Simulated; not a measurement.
Computed with DFT PBE, scalar-relativistic, plane waves, PAW. Settings: cutoff 420 eV, Γ-centred meshes spaced at most about 0.3 Å⁻¹, and about 0.25 Å⁻¹ or finer for metals (2π included), Gaussian smearing. No spin polarisation.

All energies are static (0 K, no zero-point motion).

Compare these two cells of Sc₂AlP₃, each relaxed at this level.

A. Space group P-4m2 (No. 115), tetragonal, a = 3.832 Å, c = 8.884 Å. Sc has 4 P at 2.55–2.56 Å and 2 Al at 3.36 Å; Al is surrounded by 8 P at 2.91 Å, 4 Sc at 3.36 Å and 4 Al at 3.83 Å; around P on a site of symmetry 2mm lie 1 P at 2.12 Å, 2 Sc at 2.56 Å and 4 Al at 2.91 Å; around P on a site of symmetry -4m2 lie 4 Sc at 2.55 Å.

B. Space group P-6m2 (No. 187), hexagonal, a = 4.099 Å, c = 7.176 Å. Sc has 6 P at 2.85 Å, 3 P at 3.10 Å, 3 Al at 3.10 Å and 1 Sc at 3.16 Å; Al has 3 P at 2.37 Å and 6 Sc at 3.10 Å; P on its first site has 3 P at 2.37 Å and 6 Sc at 2.85 Å; P on its second site has 3 Al at 2.37 Å and 6 Sc at 3.10 Å; P on its third site has 3 P at 2.37 Å and 6 Sc at 2.85 Å.

Task: Which would you expect to be lower, and how large is the difference?

Result: B is lower, by 138 meV/atom. A has space group P-4m2 (No. 115), 21.7 Å³/atom and no gap on its mesh; B has space group P-6m2 (No. 187), 17.4 Å³/atom and no gap. Counting P atoms around Al and Sc (those within 1.25 times the shortest such distance or 1.15 times the sum of covalent radii; a plus sign parts nearer from farther groups; the shortest distance is added where it is long for a bond), A has Sc 4, Al 8 from 2.9 Å and B has Sc 6+3, Al 3. A holds P–P pairs (shortest 2.12 Å); B holds P–P nets (shortest 2.37 Å). The denser one is the lower, and pressure would at first widen the difference. Both come from invented guesses. The lowest form computed isn't among them: it has space group Cmmm (No. 65), 20.3 Å³/atom and lies 0.34 eV/atom below the best shown.

Cells relaxed within their symmetry can be saddle points. Some types were kept out of the candidates beforehand, so the set may lack a known form.
